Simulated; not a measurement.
Theory: DFT PBE, scalar-relativistic, plane waves, PAW. Cutoff 420 eV, Γ-centred 8×8×8 mesh (5-atom cell), Gaussian smearing of 0.10 eV, collinear spin.

Formation energies are uncorrected and refer to the elements' standard structures at the same level (Cl₂ as a molecule).

Q: Find a candidate cubic metal with formula RbCrCl3, with a formation energy near −1.42 eV/atom, a density near 3.22 g/cm³ and a net moment near 0.8 μB per atom, in a cell of 5 atoms.

A: RbCrCl3, space group Pm-3m (No. 221). Rb has 12 Cl at 3.54 Å; Cr has 6 Cl at 2.51 Å; Cl has 2 Cr at 2.51 Å, 4 Rb at 3.54 Å and 8 Cl at 3.54 Å.

```yaml
crystal:
  lattice:
    - [5.01199, 0.00000, 0.00000]
    - [0.00000, 5.01199, 0.00000]
    - [0.00000, 0.00000, 5.01199]
  atoms:
    - { symbol: Rb, position: [0.50000, 0.50000, 0.50000] }
    - { symbol: Cr, position: [0.00000, 0.00000, 0.00000] }
    - { symbol: Cl, position: [0.50000, 0.00000, 0.00000] }
    - { symbol: Cl, position: [0.00000, 0.50000, 0.00000] }
    - { symbol: Cl, position: [0.00000, 0.00000, 0.50000] }
```

- Volume per atom: 25.18 Å³
- Density: 3.22 g/cm³
- Energy over the elements: −1.42 eV/atom
- Gap on the 8×8×8 mesh of the 5-atom cell: 0 eV (a metal)
- Net moment per atom: 0.80 μB
- Moment by site: Cr 3.5 μB

The cell was found from a structure generator's guess, not taken from experiment. Other answers may fit too; this one was computed.

In such compounds of Cr a zero gap at this level may well be an artefact, since no Hubbard U is applied. The magnetic state reached may not be the lowest. Symmetry constrained the relaxation, so the result can be a saddle point. Site moments count only spheres around the atoms; the net moment includes the space between them.

Wall-clock times with 5 atoms in the input, where recorded: PBE single point, 8.7 s; PBE cell relaxation, 80 s. They ran on one thread of Arm Neoverse V1. Launch command: `dft run input.yaml --threads 1 --pin off --max-ram 2048MiB --backend cpu --events-out ev --progress --plain --runs-dir out`. This isn't a like-for-like benchmark. The hosts were shared, and the program was a development build.
